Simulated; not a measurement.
## CaSe: pressure as volume per atom varies

Density functional stress and forces at fixed atoms, pressure and stress positive in compression, spin-unpolarised plane waves. The results are calculated, by an electronic-structure code.

Cell of the first row (space group P6_3/mmc, No. 194):
```
cell vectors (Å)
   4.8554     0.0000     0.0000
  -2.4277     4.2049     0.0000
   0.0000     0.0000     5.6995
atoms (fractions of the cell vectors)
Ca  0.33333  0.66667 -0.06250
Ca  0.66667  0.33333  0.43750
Se  0.33333  0.66667  0.43750
Se  0.66667  0.33333  0.93750
```

Settings of every row: periodic directions 3; functional PBE; spin orbit no; potentials PAW; wave cutoff 420 eV; k mesh 6x6x4; smearing width 0.02 eV.

Limits: the cell comes from a prototype or a list of computed structures and needn't be the stable phase.

Limits of some rows: structure snapped to symmetry (row 3).

```
row  volume per atom (Å³)  pressure (GPa)
  1                29.091            4.81
  2                31.399             1.1
  3                31.875            0.49
  4                34.325               ?
  5                35.855           -3.18
```

Question: what pressure should row 4 give?

Worked fit of pressure. Take u = (V_r/V)^(2/3) − 1 with V_r = 31.637 Å³ an atom, which is twice the finite (Eulerian) strain; such expansions in the strain, on which the Birch-Murnaghan equation of state is built, carry the rest volume and the bulk modulus. The shown rows have u = 0.05753, 0.00505, -0.00498, -0.08005. Least squares give pressure = 0.789 + 61.4 × u + 147.6 × u² GPa; a straight line predicts inner rows, each left out in turn, worse (root mean square 0.45 against 0.0059 GPa). All shown rows lie on it to the printed digit. The pressure vanishes at u = -0.0133, or V = 32.28 Å³ an atom, and there the bulk modulus with atoms relaxed is B = −V dP/dV = (2/3)(1 + u) dP/du = 37.8 GPa. The withheld row has u = -0.05291, so the fit gives 0.789 + 61.4 × (-0.05291) + 147.6 × (-0.05291)² = -2.05 GPa.

The calculation gave -2.03 GPa. The fit lies 0.02 GPa (0.25 % of the column's range) below it; its largest miss of a shown row is 0.00 GPa.

Timing: 5 timed runs behind this (PBE single point; inputs of 4 atoms) needed 3.4 to 7.5 s of wall time each (median 4 s), on 2 to 4 threads of Intel Xeon at 2.5 GHz (Skylake/Cascade Lake), where recorded. Launch command of the longest: `dft run input.yaml --threads 2 --pin off --max-ram 2211MiB --backend cpu --events-out ev --progress --plain --runs-dir out`. Some hosts were shared, and the program was a development build.
